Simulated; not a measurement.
input.yaml

```yaml
crystal:
  lattice:
    - [-2.5289067036, 2.5323235407, 1.3907370974]
    - [2.5323235407, -2.5289067036, 1.3907370974]
    - [2.5432521454, 2.5432521454, -1.3844791541]
  atoms:
    - { symbol: Ge, position: [0.9998962798, 0.0001037202, 1.0] }
    - { symbol: Ge, position: [0.7501037202, 0.2498962798, 0.5] }
hamiltonian:
  xc: lda
  pseudopotentials:
    kind: paw_fr
    paw:
      Ge: "pseudopotentials/Ge.paw"
basis:
  ecutwfc: 420
  fft_grid_basis: typed
kpoints:
  mp_grid: { grid: [13, 13, 9], shift: [0, 0, 0] }
magnetization:
  noncollinear: true
  spin_orbit: true
scf:
  occupations: { method: fermi_dirac, width: 0.1 }
```

and its output:

```
Warning: the record states the generating functional pbe (its physics header spells it `PBE`), which answers neither for hamiltonian.xc's functional nor for the lda family's — results may be inconsistent (PPs are generated against a specific XC)
Engine: dft, aarch64-unknown-linux-gnu
Pseudopotentials: kind: paw_fr
Pseudopotential: Ge, paw_fr, valence charge 14, recommended cutoff 420 eV (normal) 
Functional definition: SPW92
  exchange = slater_x
  correlation = pw_c
non-collinear run that drives no moment, with spin-orbit: no starting moment large enough to seed its density (crystal.atoms[].spin), no starting occupations that ask for one, no magnetisation constraint and no magnetic field, so the semilocal B_xc is pinned to zero
Crystal: 2 atoms, lattice volume = 35.827 Å³
Basis set: ecut = 420 eV, 723 PW (Γ)
Bands: 36, of which v1, the nominal top of the filled ones, is band 28 counted from 1 (27 counted from 0)
Symmetry: 4 space group operations + 4 with time reversal
Magnetic group: BNS 15.86 (UNI 93), of the structure as read, at distance tolerance 3.3e-5 Å
k-points: 413 of 1521
Projection manifold: j_resolved (fully-relativistic pseudo-atomic orbitals)
Non-local potential: Ge, projectors of the file, l = 0: 2, l = 1: 4, l = 2: 6, l = 3: 2
PAW form: soft (Blöchl's): semilocal exchange-correlation on the pseudo side does not see the compensation charge
PAW frozen core: Ge, regenerated for the run's functional, and the local potential with it (the file was generated under x = pbe(κ = 0.804, μ = 0.2195149727645171), c = pbe(β = 0.06672455060314922))
PAW one-centre angular grid: Ge, 590 points (default); XC on 64 Gauss nodes
Initial density: superposition of atomic densities (chi_scale 0.1, normalization cell)
Initial wavefunctions: pseudopotential atomic-orbital guess
Functional: x = slater, c = lda
SCF iter   1: F=—  HF=-8431.285379 eV  |F-HF|=—  |Δ(HF+E_count)|=         —  Δρ=1.95e-2  dr2=8.58e-2  dr2_m=0.00e0 (ungated)  ethr=3.10e-3  |M|=0.00e0 ∫|m|=0.00e0 μB  |m|>n=0.0e0 m-floor=0.0e0 τ_xc=0.0e0  β_m=0.30  ⟨swp⟩=6.7  Hψ=33986  notcnv=0  defer=40
spin=Noncollinear: Kerker preconditioning applied to the charge; magnetization (m_x, m_y, m_z) channels mix plain (no charge-response kernel on spin).
SCF iter   2: F=—  HF=-8431.279124 eV  |F-HF|=—  |Δ(HF+E_count)|=   6.25e-3  Δρ=1.52e-2  dr2=5.11e-2  dr2_m=0.00e0 (ungated)  ethr=3.07e-4  |M|=0.00e0 ∫|m|=0.00e0 μB  |m|>n=0.0e0 m-floor=0.0e0 τ_xc=0.0e0  β_m=0.65  ⟨swp⟩=1.0  Hψ=9100  notcnv=0  defer=138
SCF iter   3: F=—  HF=-8431.276303 eV  |F-HF|=—  |Δ(HF+E_count)|=   2.82e-3  Δρ=3.29e-3  dr2=2.61e-3  dr2_m=0.00e0 (ungated)  ethr=1.83e-4  |M|=0.00e0 ∫|m|=0.00e0 μB  |m|>n=0.0e0 m-floor=0.0e0 τ_xc=0.0e0  β_m=0.68  ⟨swp⟩=2.5  Hψ=12839  notcnv=0  defer=138
SCF iter   4: F=—  HF=-8431.276231 eV  |F-HF|=—  |Δ(HF+E_count)|=   7.20e-5  Δρ=6.00e-4  dr2=1.46e-4  dr2_m=0.00e0 (ungated)  ethr=9.31e-6  |M|=0.00e0 ∫|m|=0.00e0 μB  |m|>n=0.0e0 m-floor=0.0e0 τ_xc=0.0e0  β_m=0.84  ⟨swp⟩=2.0  Hψ=12803  notcnv=0  defer=138
SCF iter   5: F=—  HF=-8431.276196 eV  |F-HF|=—  |Δ(HF+E_count)|=   3.56e-5  Δρ=1.14e-4  dr2=3.10e-6  dr2_m=0.00e0 (ungated)  ethr=5.23e-7  |M|=0.00e0 ∫|m|=0.00e0 μB  |m|>n=0.0e0 m-floor=0.0e0 τ_xc=0.0e0  β_m=0.92  ⟨swp⟩=3.0  Hψ=12989  notcnv=0  defer=138
SCF iter   6: F=—  HF=-8431.276195 eV  |F-HF|=—  |Δ(HF+E_count)|=   6.87e-7  Δρ=3.82e-5  dr2=5.44e-7  dr2_m=0.00e0 (ungated)  ethr=1.11e-8  |M|=0.00e0 ∫|m|=0.00e0 μB  |m|>n=0.0e0 m-floor=0.0e0 τ_xc=0.0e0  β_m=0.91  ⟨swp⟩=2.0  Hψ=11242  notcnv=0  defer=142
SCF iter   7: F=-8431.276194 eV  HF=-8431.276194 eV  |F-HF|=1.10e-8  |Δ(HF+E_count)|=   5.52e-7  Δρ=8.56e-6  dr2=1.45e-8  dr2_m=0.00e0 (ungated)  ethr=3.57e-10  |M|=0.00e0 ∫|m|=0.00e0 μB  |m|>n=0.0e0 m-floor=0.0e0 τ_xc=0.0e0  ⟨swp⟩=3.0  Hψ=17538  notcnv=0
SCF 1 converged in 7 iterations: F = -8431.276194 eV  dr2 = 1.45e-8
SCF converged after 7 iterations
Magnetization: |M| = 0.0000 μB,  M = (+0.0000, +0.0000, +0.0000) μB
Absolute magnetization: 0.0000 μB (∫|m|)
  site 0: m = (+0.0000, +0.0000, +0.0000) μB, |m| = 0.0000 μB  (R = 1.08 Å)
  site 1: m = (+0.0000, +0.0000, +0.0000) μB, |m| = 0.0000 μB  (R = 1.08 Å)
Free energy (F): -8431.276194 eV
Harris-Foulkes:  -8431.276194 eV  (|F-HF|=1.10e-8)
Internal energy: -8431.253985 eV  (E = F + TS)
E sigma→0 (E₀):  -8431.265090 eV
Entropy (-TS):   -0.022209 eV (-11.104 meV/atom)
Fermi energy:    11.370820 eV
--- Per-component energies (eV) ---
  E_band       = -219.354971
  E_kinetic    = 224.275641
  E_local      = -4245.672647  (includes V_loc(G=0)·N_el)
  E_nonlocal   = 839.713131
  E_hartree    = 1860.340324
  E_xc         = -151.641103
  E_vxc        = -131.723424  (∫ρ·V_xc dr)
  E_paw        = -3879.057175  (= ΣΔE_a)
  E_vpaw       = -626.634567  (= ΣTr[D̂ρ^β])
  E_aug_tail   = 0.000628  (compensation charges beyond the density's cutoff)
  E_ewald      = -3083.041141
  E_core_change = 3.828358  (= ΣΔE_core)
  E_smearing   = -0.022209  (= −TS)
  E_closure    = 0.000000  (closes the sum)
  Σ components = -8431.276194   (vs F -8431.276194, Δ=0.00e0)
```

The run behind this (2 atoms in its input) needed 31 s of wall time on 2 threads (processor not recorded). The program was a development build.
